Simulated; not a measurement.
# Relaxing cobalt (omega (AlB2-type))

These are results of DFT, RPBE, plane waves (420 eV) with PAW, scalar-relativistic, not measurements. (PAW data from PBE, frozen cores regenerated.)

k-point mesh 9×9×13, Fermi-Dirac smearing 0.05 eV, starting moments 1.70 ×3 μB. Cell and atoms relax.

Starting structure:

```
CELL_PARAMETERS angstrom
3.97014 0.00000 0.00000
-1.98507 3.43825 0.00000
0.00000 0.00000 2.43370
ATOMIC_POSITIONS crystal
Co 0.00000 0.00000 0.00000
Co 0.33333 0.66667 0.50000
Co 0.66667 0.33333 0.50000
```

Problem. What cell does the relaxation end in?

Solution. P6/mmm (spin ignored) with a = 4.000 Å, c = 2.460 Å (c/a = 0.615); 11.36 Å³ per atom against 11.07 at the start (2.6 %).

Problem. How much energy does the relaxation gain?

Solution. 4.7 meV per atom.

Path of the relaxation (the plane waves are chosen anew near the end, which can shift the energy a little):

```
step  E − E(final) (meV/atom)  V (Å³/atom)  P (GPa)  max force (eV/Å)
   0                     4.75       11.074     5.30             0.000
   1                     1.09       11.234     2.25             0.000
   2                     0.34       11.356     0.09             0.000
   3                     0.34       11.361     0.00             0.000
   4                     0.00       11.361     0.04             0.000
```

Problem. Which magnetic state does it end in?

Solution. ferromagnetic, net 1.67 μB per atom; moments 1.78 ×2, 1.72 μB.

Timing: the RPBE relaxation behind this (3 atoms in its input) took 37 s of wall time on 2 threads of Arm Neoverse V1. Launch command: `dft run input.yaml --threads 2 --pin off --max-ram 5120MiB --backend cpu --events-out ev --progress --plain --runs-dir out`. The host was shared, so the time is rough. The program was a development build.
